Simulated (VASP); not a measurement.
# TaN (F-43m) in VASP: notebook

One crystal, TaN, is run at these levels: r2SCAN+U, PBEsol; tasks: single point.

Program: VASP 6.6.1. These are calculated values, not measurements. Logs are shortened: lines on timing, memory, paths and dates and some standing lists are left out, and cuts for length are marked.

**1. Starting point**

It takes space group F-43m (No. 216, cubic). Conventional cell: a = 4.982 Å, b = 4.982 Å, c = 4.982 Å, α = 90.00°, β = 90.00°, γ = 90.00°. Ta (site symmetry -43m) has 4 N at 2.16 Å as nearest neighbours. N (site symmetry -43m) is surrounded by 4 Ta at 2.16 Å.

The cell comes from a database or a generator and needn't be the stable form of this composition.

**2. Single point, r2SCAN+U**

Input file INCAR:

```
PREC     = Accurate       # precision mode
ENCUT    = 520            # plane-wave cutoff, eV
EDIFF    = 1E-6           # SCF threshold, eV
ISMEAR   = 0              # smearing method
SIGMA    = 0.05           # smearing width, eV
LREAL    = False          # projectors in reciprocal space
LASPH    = True           # aspherical terms in the spheres
NELM     = 80             # most SCF steps
ALGO     = Normal         # electronic algorithm
ISIF     = 2              # what is computed and relaxed
LWAVE    = False          # write WAVECAR
LCHARG   = False          # write CHGCAR
LMAXMIX  = 4              # l up to which the mixer works
LDAU     = True           # DFT+U
LDAUTYPE = 2            
LDAUL    = 2 -1           # shell
LDAUU    = 3 0            # U, eV
LDAUJ    = 0 0          
LDAUPRINT= 1            
METAGGA  = R2SCAN         # meta-GGA
LMIXTAU  = True
```

Input file KPOINTS:

```
regular mesh
0
Gamma
  7 7 7
```

Input file POSCAR:

```
TaN
1.0
    0.0000000000      2.4911437700      2.4911437700
    2.4911437700      0.0000000000      2.4911437700
    2.4911437700      2.4911437700      0.0000000000
Ta N
1 1
Direct
    0.0000000000      0.0000000000      0.0000000000
    0.2500000000      0.2500000000      0.2500000000
```

Potentials or basis: VASP PAW PBE potentials, release 64 (Ta_pv, N).

The run is started by

```bash
$ cat potpaw_PBE.64/Ta_pv/POTCAR potpaw_PBE.64/N/POTCAR > POTCAR
$ mpirun -np 1 vasp_std > vasp.out
```

OUTCAR:

```text
PREC = Accurate
   ENCUT = 520
   EDIFF = 1E-6
   ISMEAR = 0
   LREAL = False
   LASPH = True
   NELM = 80
   ISIF = 2
   METAGGA = R2SCAN

 ion  position               nearest neighbor table
   1  0.000  0.000  0.000-   2 2.16   2 2.16   2 2.16   2 2.16
   2  0.250  0.250  0.250-   1 2.16   1 2.16   1 2.16   1 2.16

  LATTYP: Found a face centered cubic cell.
 ALAT       =     4.9822875400

  Lattice vectors:

 A1 = (   0.0000000000,   2.4911437700,   2.4911437700)
 A2 = (   2.4911437700,   0.0000000000,   2.4911437700)
 A3 = (   2.4911437700,   2.4911437700,   0.0000000000)

Analysis of symmetry for initial positions (statically):
=====================================================================
 Subroutine PRICEL returns:
 Original cell was already a primitive cell.

 Routine SETGRP: Setting up the symmetry group for a
 face centered cubic supercell.

 Subroutine GETGRP returns: Found 24 space group operations
 (whereof 24 operations were pure point group operations)
 out of a pool of 48 trial point group operations.

The static configuration has the point symmetry T_d .

Analysis of symmetry for dynamics (positions and initial velocities):
=====================================================================
 Subroutine PRICEL returns:
 Original cell was already a primitive cell.

 Routine SETGRP: Setting up the symmetry group for a
 face centered cubic supercell.

 Subroutine GETGRP returns: Found 24 space group operations
 (whereof 24 operations were pure point group operations)
 out of a pool of 48 trial point group operations.

The dynamic configuration has the point symmetry T_d .

 Subroutine INISYM returns: Found 24 space group operations
 (whereof 24 operations are pure point group operations),
 and found     1 'primitive' translations

----------------------------------------------------------------------------------------

                                     Primitive cell

  volume of cell :      30.9191

  direct lattice vectors                    reciprocal lattice vectors
     0.000000000  2.491143770  2.491143770    -0.200711017  0.200711017  0.200711017
     2.491143770  0.000000000  2.491143770     0.200711017 -0.200711017  0.200711017
     2.491143770  2.491143770  0.000000000     0.200711017  0.200711017 -0.200711017

  length of vectors
     3.523009305  3.523009305  3.523009305     0.347641679  0.347641679  0.347641679

  position of ions in fractional coordinates (direct lattice)
     0.000000000  0.000000000  0.000000000
     0.250000000  0.250000000  0.250000000

  ion indices of the primitive-cell ions
   primitive index   ion index
                 1           1
                 2           2

----------------------------------------------------------------------------------------

 KPOINTS: regular mesh

Automatic generation of k-mesh.
 Grid dimensions read from file:
 generate k-points for:    7    7    7

 Generating k-lattice:

  Cartesian coordinates                     Fractional coordinates (reciprocal lattice)
    -0.028673002  0.028673002  0.028673002     0.142857143  0.000000000  0.000000000
     0.028673002 -0.028673002  0.028673002     0.000000000  0.142857143  0.000000000
     0.028673002  0.028673002 -0.028673002     0.000000000  0.000000000  0.142857143

  Length of vectors
     0.049663097  0.049663097  0.049663097

  Shift w.r.t. Gamma in fractional coordinates (k-lattice)
     0.000000000  0.000000000  0.000000000

 Subroutine IBZKPT returns following result:
 ===========================================

 Found     20 irreducible k-points:
[... 39 lines left out ...]
   ENCUT  =  520.0 eV  38.22 Ry    6.18 a.u.   6.55  6.55  6.55*2*pi/ulx,y,z
   NELM   =     80;   NELMIN=  2; NELMDL= -5     # of ELM steps
   EDIFF  = 0.1E-05   stopping-criterion for ELM
   LREAL  =      F    real-space projection
   EDIFFG = 0.1E-04   stopping-criterion for IOM
   NSW    =      0    number of steps for IOM
   IBRION =     -1    ionic relax: 0-MD 1-quasi-New 2-CG
   NFREE  =      0    steps in history (QN), initial steepest desc. (CG)
   ISIF   =      2    stress and relaxation
   ISYM   =      2    0-nonsym 1-usesym 2-fastsym
   POTIM  = 0.5000    time-step for ionic-motion
   TEBEG  =    0.0;   TEEND  =   0.0 temperature during run
   PSTRESS=    0.0 pullay stress
   NELECT =      16.0000    total number of electrons
   NUPDOWN=      -1.0000    fix difference up-down
   EMIN   =  10.00;   EMAX   =-10.00  energy-range for DOS
   EFERMI =   0.00;   METHOD = LEGACY
   ISMEAR =     0;   SIGMA  =   0.05  broadening in eV -4-tet -1-fermi 0-gaus
   EFERMI_NEDOS =   21; number of points for ismear=-14 and -15
   IALGO  =     38    algorithm
   IMIX   =      4    mixing-type and parameters
     AMIX     =   0.40;   BMIX     =  1.00
     AMIX_MAG =   1.60;   BMIX_MAG =  1.00
  volume/ion in A,a.u.               =      15.46       104.33
  Fermi-wavevector in a.u.,A,eV,Ry     =   1.314335  2.483733 23.503740  1.727476
  Thomas-Fermi vector in A             =   2.444595
   LORBIT       =      0    0 simple, 1 ext, 2 COOP (PROOUT), +10 PAW based schemes
 LDA+U is selected, type is set to LDAUTYPE =  2
   angular momentum for each species LDAUL =     2   -1
   U (eV)           for each species LDAUU =   3.0  0.0
   J (eV)           for each species LDAUJ =   0.0  0.0
   METAGGA = R2SCAN    functional components
   LHFCALC =     F    Hartree Fock is set to
   AEXX    =    0.0000 exact exchange contribution
   IVDW    =     0    specifies the selected vdW correction
   LEPSILON=     F    determine dielectric tensor
   LRPA    =     F    only Hartree local field effects (RPA)
 non-spin polarized calculation
 Gauss-broadening in eV      SIGMA  =   0.05
  energy-cutoff  :      520.00
  volume of cell :       30.92
 maximum number of plane-waves:       869
 NGX is ok and might be reduce to    28
   NGX = 13   NGY = 13   NGZ = 13

atom =   1  type =  1  l = 2

 onsite density matrix

spin component  1

  0.2506  0.0000 -0.0000  0.0000  0.0000
  0.0000  0.2506 -0.0000  0.0000  0.0000
 -0.0000 -0.0000  0.1496 -0.0000  0.0000
  0.0000  0.0000 -0.0000  0.2506 -0.0000
  0.0000  0.0000  0.0000 -0.0000  0.1496

spin component  2

  0.2506  0.0000 -0.0000  0.0000  0.0000
  0.0000  0.2506 -0.0000  0.0000  0.0000
 -0.0000 -0.0000  0.1496 -0.0000  0.0000
  0.0000  0.0000 -0.0000  0.2506 -0.0000
  0.0000  0.0000  0.0000 -0.0000  0.1496

 occupancies and eigenvectors

  o =  0.1496  v =  0.0000  0.0000  0.9771 -0.0000 -0.2128  0.0000  0.0000  0.0000  0.0000  0.0000      0.0000  0.0000  0.0000  0.0000  0.0000  0.0000  0.0000  0.0000  0.0000  0.0000
  o =  0.1496  v =  0.0000  0.0000  0.0000  0.0000  0.0000  0.0000  0.0000  0.9771 -0.0000 -0.2128      0.0000  0.0000  0.0000  0.0000  0.0000  0.0000  0.0000  0.0000  0.0000  0.0000
  o =  0.1496  v =  0.0000 -0.0000  0.2128  0.0000  0.9771  0.0000  0.0000  0.0000  0.0000  0.0000      0.0000  0.0000  0.0000  0.0000  0.0000  0.0000  0.0000  0.0000  0.0000  0.0000
  o =  0.1496  v =  0.0000  0.0000  0.0000  0.0000  0.0000  0.0000 -0.0000  0.2128  0.0000  0.9771      0.0000  0.0000  0.0000  0.0000  0.0000  0.0000  0.0000  0.0000  0.0000  0.0000
  o =  0.2506  v =  0.0000 -0.9825  0.0000  0.1863 -0.0000  0.0000  0.0000  0.0000  0.0000  0.0000      0.0000  0.0000  0.0000  0.0000  0.0000  0.0000  0.0000  0.0000  0.0000  0.0000
  o =  0.2506  v =  0.0000  0.0000  0.0000  0.0000  0.0000  0.0000 -0.9825  0.0000  0.1863 -0.0000      0.0000  0.0000  0.0000  0.0000  0.0000  0.0000  0.0000  0.0000  0.0000  0.0000
  o =  0.2506  v =  0.0000  0.0000  0.0000  0.0000  0.0000  0.0000  0.1863 -0.0000  0.9825 -0.0000      0.0000  0.0000  0.0000  0.0000  0.0000  0.0000  0.0000  0.0000  0.0000  0.0000
  o =  0.2506  v =  0.0000  0.1863 -0.0000  0.9825 -0.0000  0.0000  0.0000  0.0000  0.0000  0.0000      0.0000  0.0000  0.0000  0.0000  0.0000  0.0000  0.0000  0.0000  0.0000  0.0000
  o =  0.2506  v =  0.0000  0.0000  0.0000  0.0000  0.0000  1.0000  0.0000  0.0000  0.0000  0.0000      0.0000  0.0000  0.0000  0.0000  0.0000  0.0000  0.0000  0.0000  0.0000  0.0000
  o =  0.2506  v =  1.0000  0.0000  0.0000  0.0000  0.0000  0.0000  0.0000  0.0000  0.0000  0.0000      0.0000  0.0000  0.0000  0.0000  0.0000  0.0000  0.0000  0.0000  0.0000  0.0000

 number of electron      15.9999998 magnetization

 Free energy of the ion-electron system (eV)
  ---------------------------------------------------
  ext. energy  EPLUGINS =         0.00000000
  ---------------------------------------------------
  free energy    TOTEN  =       -56.43653775 eV

  energy without entropy =      -56.43402854  energy(sigma->0) =      -56.43528315

 E-fermi :   6.1053     XC(G=0): -12.0615

 val. band max:        5.9701498124   @ k =  -0.2857   0.1429   0.0000
 cond. band min:       6.1253754767   @ k =  -0.2857   0.4286   0.1429
 fundamental gap:      0.1552256643
 Fermi energy:         6.1053422929

 k-point     1 :       0.0000    0.0000    0.0000
  band No.  band energies     occupation
      1     -32.1480      2.00000
      2     -32.1480      2.00000
      3     -32.1480      2.00000
      4     -11.9840      2.00000
      5      -0.6320      2.00000
      6      -0.6320      2.00000
      7      -0.6320      2.00000
      8       4.2723      2.00000
      9       6.6841      0.00000
     10       6.6841      0.00000
     11      10.9401      0.00000
     12      10.9401      0.00000
[... 271 lines left out ...]
 k-point    20 :      -0.2857    0.4286    0.1429
  band No.  band energies     occupation
      1     -32.3398      2.00000
      2     -32.2844      2.00000
      3     -32.2237      2.00000
      4     -10.7622      2.00000
      5      -0.8791      2.00000
      6      -0.2334      2.00000
      7       0.9105      2.00000
      8       3.5280      2.00000
      9       6.1254      0.57097
     10       7.6137      0.00000
     11       9.1092      0.00000
     12      10.1516      0.00000

------------------------ aborting loop because EDIFF is reached ----------------------------------------

  FORCE on cell =-STRESS in cart. coord.  units (eV):
  Direction    XX          YY          ZZ          XY          YZ          ZX
  --------------------------------------------------------------------------------------
  -------------------------------------------------------------------------------------
  Total       -4.6981666     -4.6981666     -4.6981666      0.0000000     -0.0000000      0.0000000
  in kB     -243.4515955   -243.4515955   -243.4515955      0.0000000     -0.0000000      0.0000000
  external PRESSURE =    -243.4515955 kB  Pullay stress =       0.0000000 kB

 VOLUME and BASIS-vectors are now :
 -----------------------------------------------------------------------------
  energy-cutoff  :      520.00
  volume of cell :       30.92
      direct lattice vectors                 reciprocal lattice vectors
     0.000000000  2.491143770  2.491143770    -0.200711017  0.200711017  0.200711017
     2.491143770  0.000000000  2.491143770     0.200711017 -0.200711017  0.200711017
     2.491143770  2.491143770  0.000000000     0.200711017  0.200711017 -0.200711017

 POSITION                                       TOTAL-FORCE (eV/Angst)
 -----------------------------------------------------------------------------------
      0.00000      0.00000      0.00000         0.000000      0.000000      0.000000
      1.24557      1.24557      1.24557        -0.000000     -0.000000     -0.000000
 -----------------------------------------------------------------------------------
    total drift:                                0.000001      0.000001      0.000001

  FREE ENERGIE OF THE ION-ELECTRON SYSTEM (eV)
  ---------------------------------------------------
  free  energy   TOTEN  =       -56.4365377506 eV

  energy  without entropy=      -56.4340285445  energy(sigma->0) =      -56.43528315
```

It took 26 s on 1 thread of Intel Xeon 6975P-C (Granite Rapids), shared host; peak memory 0.16 GiB.

Results:

- Free energy: -56.4365 eV
- Pressure: -24.3 GPa
- Band gap on the k mesh: none (metal or under the smearing width)

Eigenvalues of the final occupation matrices:
```csv
site,spin,trace,eigenvalues
site 1 d,1,1.05,0.15 0.15 0.25 0.25 0.25
site 1 d,2,1.05,0.15 0.15 0.25 0.25 0.25
```

Caveat: the PAW data sets were made with another functional, which shifts forces and pressure a little; U without spin polarisation on a metal has little footing. The run has no spin-orbit coupling, so splittings on Ta are missing.

**3. Single point, PBEsol, collinear spin, ferromagnetic start**

Input file INCAR:

```
PREC = Accurate ; ENCUT = 520
EDIFF = 1E-6 ; ISMEAR = 0
SIGMA = 0.05 ; LREAL = F
LASPH = T ; NELM = 60
ALGO = Normal ; ISIF = 2
LWAVE = F ; LCHARG = T
ISPIN = 2 ; MAGMOM = 0.5 0
LORBIT = 11 ; LMAXMIX = 4
GGA = PS ; LELF = T
LVHAR = T ; NBANDS = 19
```

KPOINTS is that of step 2.

POSCAR is that of step 2.

Potentials or basis: VASP PAW PBE potentials, release 64 (Ta_pv, N).

The run is started by

```bash
$ cat potpaw_PBE.64/Ta_pv/POTCAR potpaw_PBE.64/N/POTCAR > POTCAR
$ mpirun -np 1 vasp_std > vasp.out
```

Wall time 13 s (1 thread of Intel Xeon 6975P-C (Granite Rapids), shared host); peak memory 0.18 GiB.

Results (log left out):

```
Free energy                                           : -22.2154 eV
Pressure                                              : -30.5 GPa
Band gap on the k mesh                                : none (metal or under the smearing width)
Net moment                                            : 0.00 μB per cell
Valence electrons inside the program's atomic spheres : Ta 8.66; N 3.66
```

Levels at points of the mesh, in eV from the Fermi level:
Spin up:
| k point | band 5 | band 6 | band 7 | band 8 | band 9 | band 10 | band 11 | band 12 |
| --- | --- | --- | --- | --- | --- | --- | --- | --- |
| (0.00, 0.00, 0.00) | -6.08 | -6.08 | -6.08 | -1.31 | 0.34 | 0.34 | 4.89 | 4.89 |
Spin down:
| k point | band 5 | band 6 | band 7 | band 8 | band 9 | band 10 | band 11 | band 12 |
| --- | --- | --- | --- | --- | --- | --- | --- | --- |
| (0.00, 0.00, 0.00) | -6.08 | -6.08 | -6.08 | -1.31 | 0.34 | 0.34 | 4.89 | 4.89 |

Caveat: the pressure on the cell as given is tens of GPa; the PAW data sets were made with another functional, which shifts forces and pressure a little. Spin-orbit coupling is left out, which matters for the levels of Ta.

(Continued in part 2 of 2.)
